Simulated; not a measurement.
Level of theory: DFT PBE, scalar-relativistic, plane waves, PAW. All cells share a 420 eV cutoff and Γ-centred k meshes spaced at most about 0.3 Å⁻¹ (about 0.25 or finer for metals, 2π included). No spin polarisation.

All energies are static (0 K, no zero-point motion).

Two relaxed structures of HfB2N4:

1.

Space group I-4 (No. 82). a = 4.675 Å, b = 4.675 Å, c = 5.771 Å, α = 90.00°, β = 90.00°, γ = 90.00°
```json
{"atom": "Hf", "site": "2a", "symmetry": "-4..", "x": "0.0000", "y": "0.0000", "z": "0.0000"}
{"atom": "B", "site": "2d", "symmetry": "-4..", "x": "0.5000", "y": "0.0000", "z": "0.2500"}
{"atom": "B", "site": "2b", "symmetry": "-4..", "x": "0.0000", "y": "0.0000", "z": "0.5000"}
{"atom": "N", "site": "8g", "symmetry": "1", "x": "0.8469", "y": "0.2406", "z": "0.6341"}
```

2.

Space group Amm2 (No. 38). a = 2.945 Å, b = 8.691 Å, c = 4.570 Å, α = 90.00°, β = 90.00°, γ = 90.00°
| atom | site | symmetry | x | y | z |
| --- | --- | --- | --- | --- | --- |
| Hf | 2a | mm2 | 0.0000 | 0.0000 | 0.6697 |
| B | 4e | m.. | 0.5000 | 0.1773 | 0.1262 |
| N | 4d | m.. | 0.0000 | 0.0882 | 0.2325 |
| N | 4e | m.. | 0.5000 | 0.1718 | 0.7904 |

**Question.** Which is lower in energy, and by how much?

**Answer.** Cell 2 is lower, by 187 meV/atom. Cell 1 has space group I-4 (No. 82), 9.0 Å³/atom and no gap on its mesh; cell 2 has space group Amm2 (No. 38), 8.4 Å³/atom and a gap of 1.16 eV. Counting N atoms around B and Hf (those within 1.25 times the shortest such distance or 1.15 times the sum of covalent radii, 1.27 where that leaves under three; a plus sign parts nearer from farther groups), cell 1 has Hf 4+4, B 4 and cell 2 has Hf 6+2, B 2+2. Cell 2 holds N–N pairs (shortest 1.53 Å); in cell 1 the shortest N–N distance is 2.40 Å. The denser one is the lower, and pressure would at first widen the difference. Both come from invented guesses. The lowest form computed isn't among them: it has space group P1 (No. 1), 10.8 Å³/atom and lies 131 meV/atom below the best shown.

These runs have no spin–orbit coupling, which can matter for Hf. Kohn–Sham gaps at this level usually fall short of measured ones. Cells relaxed within their symmetry can be saddle points. Some candidate types were left out of the draw beforehand, so a known form may be missing.
